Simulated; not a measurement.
Relaxing Al2Te3

All numbers below come from DFT PBE, scalar-relativistic, plane waves, PAW. Cutoff 420 eV, Γ-centred k mesh, Gaussian smearing, no spin polarisation in the final step.

The start puts Al2Te3 on the sites of a reported La2O3 cell (P321, No. 150), with Al in place of La, Te in place of O, at a guessed volume.

```yaml
crystal:
  lattice:
    - [4.90352, 0.00000, 0.00000]
    - [-2.45176, 4.24657, 0.00000]
    - [0.00000, 0.00000, 7.63602]
  atoms:
    - { symbol: Al, position: [0.33333, 0.66667, 0.25000] }
    - { symbol: Al, position: [0.66667, 0.33333, 0.75000] }
    - { symbol: Te, position: [0.25000, 0.25000, 0.00000] }
    - { symbol: Te, position: [0.75000, 0.00000, 0.00000] }
    - { symbol: Te, position: [0.00000, 0.75000, 0.00000] }
```

Cell and atoms relax at zero pressure; the relaxation can't lower the symmetry of the start. After a coarse first stage the cell is made exact in the group found at 0.06 Å.

The zero of energy is the elements' standard structures at the same level; no fitted shifts are applied.

(1) What does it relax into?

(2) What are its volume, energy, density and gap?

Answers

(1) It ends in P-62m (No. 189). Conventional cell: a = 6.850 Å, c = 3.611 Å. Al is coordinated by 6 Te at 2.88 Å; Te is coordinated by 4 Al at 2.88 Å.

```xyz
5
Lattice="6.8495 0.0000 0.0000 -3.4248 5.9319 0.0000 0.0000 0.0000 3.6113" Properties=species:S:1:pos:R:3 pbc="T T T"
Al    0.0000    3.9546    0.0000
Al    3.4248    1.9773    0.0000
Te    1.1791    2.0423    1.8057
Te    4.4913    0.0000    1.8057
Te   -2.2456    3.8895    1.8057
```

(2) The volume per atom is 29.35 Å³, the density is 4.94 g/cm³ and the energy over the elements is -0.08 eV/atom. The gap on the 6×6×10 mesh is 0 eV (a metal).

The final run used a 6×6×10 mesh on its 5-atom cell and 0.10 eV smearing. For metals, differences of a few meV/atom aren't resolved. Spin–orbit coupling is left out. A structure relaxed within its symmetry needn't be a true minimum. The steps took roughly 5 core-minutes in all.